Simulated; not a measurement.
All numbers below come from an electronic-structure code, DFT PBE, scalar-relativistic, plane waves, PAW. Settings: cutoff 420 eV, Γ-centred meshes spaced at most about 0.3 Å⁻¹, and about 0.25 Å⁻¹ or finer for metals (2π included), Gaussian smearing. No spin polarisation.

Each guess is relaxed in cell and atoms at zero pressure, on a coarse mesh first where it starts far from rest and then on a converged one. The steps can't lower the symmetry of the start, but it can rise. Energies are static (0 K, no zero-point motion).

Two unrelaxed guesses for Zr2TiN3:

A. (collinear spin from parallel moments)

```
CELL_PARAMETERS angstrom
3.27978 0.00000 0.00000
-1.63989 2.84038 0.00000
0.00000 0.00000 16.94872
ATOMIC_POSITIONS crystal
Zr 0.33333 0.66667 0.91667
Zr 0.33333 0.66667 0.58333
Zr 0.66667 0.33333 0.08333
Zr 0.66667 0.33333 0.41667
Ti 0.33333 0.66667 0.25000
Ti 0.66667 0.33333 0.75000
N 0.00000 0.00000 0.83333
N 0.00000 0.00000 0.16667
N 0.00000 0.00000 0.50000
N 0.00000 0.00000 0.00000
N 0.00000 0.00000 0.33333
N 0.00000 0.00000 0.66667
```

B. (collinear spin from parallel moments)

```
CELL_PARAMETERS angstrom
-1.66934 1.66934 7.08240
1.66934 -1.66934 7.08240
1.66934 1.66934 -7.08240
ATOMIC_POSITIONS crystal
Zr 0.83333 0.83333 0.00000
Zr 0.16667 0.16667 0.00000
Ti 0.50000 0.50000 0.00000
N 0.66667 0.66667 0.00000
N 0.33333 0.33333 0.00000
N 0.00000 0.00000 0.00000
```

Problem. Do they relax into the same structure? If not, which is lower?

Solution. No. B ends lower, by 71 meV/atom. A: P6_3/mmc at 13.2 Å³/atom → P6_3/mmc at 11.3 Å³/atom; B: I4/mmm at 13.2 Å³/atom → I4/mmm at 11.4 Å³/atom. Counting N atoms around Ti and Zr (those within 1.25 times the shortest such distance or 1.15 times the sum of covalent radii), the end of A and the end of B both have Zr 6, Ti 6. End of A. Conventional cell: a = 3.115 Å, c = 16.144 Å. Zr is surrounded by 6 N at 2.27 Å, 6 Zr at 3.12 Å and 3 Ti at 3.20 Å; around Ti lie 6 N at 2.20 Å, 6 Ti at 3.12 Å and 6 Zr at 3.20 Å; N on a site of symmetry 3m is surrounded by 3 Ti at 2.20 Å, 3 Zr at 2.27 Å, 1 N at 2.52 Å and 1 N at 2.78 Å; 1 more site not described. End of B. Conventional cell: a = 3.187 Å, c = 13.488 Å. Zr has 6 N at 2.17–2.36 Å, 4 Ti at 3.13 Å and 8 Zr at 3.19–3.29 Å; Ti has 6 N at 2.21–2.25 Å and 8 Zr at 3.13 Å; N on a site of symmetry 4mm is surrounded by 1 Ti at 2.21 Å and 5 Zr at 2.25–2.36 Å; 1 more site not described.

Ends held by symmetry can be saddle points. Neither end is the lowest form computed: that has Zr and Ti ordered on rock salt sites, space group P-3m1 (No. 164) and lies 10 meV/atom below the better end. Some candidate types were left out of the draw beforehand, so a known form may be missing.
